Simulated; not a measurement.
ZnP:

```
CELL_PARAMETERS angstrom
3.41939 0.00000 0.00000
0.00000 3.41939 0.00000
0.00000 0.00000 3.41939
ATOMIC_POSITIONS crystal
Zn 0.00000 0.00000 0.00000
P 0.50000 0.50000 0.50000
```

The cell was built by a generator and needn't be a form met in nature.

Base run:

| Quantity | Value |
| --- | --- |
| Program | unnamed code |
| Functional | LDA |
| Potentials or basis | built-in PAW |
| Cutoff | 420 eV (not typed: the program's choice for these potentials) |
| k mesh | 8 × 8 × 8 |
| Occupations | fermi-dirac, width 0.05 eV |
| Spin | no spin polarisation |

Its results: band gap on the k mesh none (metal or under the smearing width); pressure -16.2 GPa.

Task: After a change of settings the same cell gave: band gap on the k mesh none (metal or under the smearing width); pressure -10.1 GPa. Which change was it?
A. functional from LDA to BLYP
B. functional from LDA to PBEsol
C. functional from LDA to PBE
D. functional from LDA to RPBE

Result: D.

RPBE binds less tightly than LDA, so the same cell stands under more pressure.

Caveats: the PAW data sets come from PBE, with cores solved anew for the run's functional, which leaves a small shift of forces and pressure.

Cost: 7 timed runs behind this (inputs of 2 atoms) took 1.2 to 3.4 s of wall time each (median 1.4 s), on 2 threads of Arm Neoverse V2. Among them: PBE band structure, 1.2 s; PBEsol band structure, 1.3 s; RPBE band structure, 1.4 s; LDA band structure, 1.7 s. This isn't a like-for-like benchmark. The hosts were shared, so the times are rough. The program was a development build.
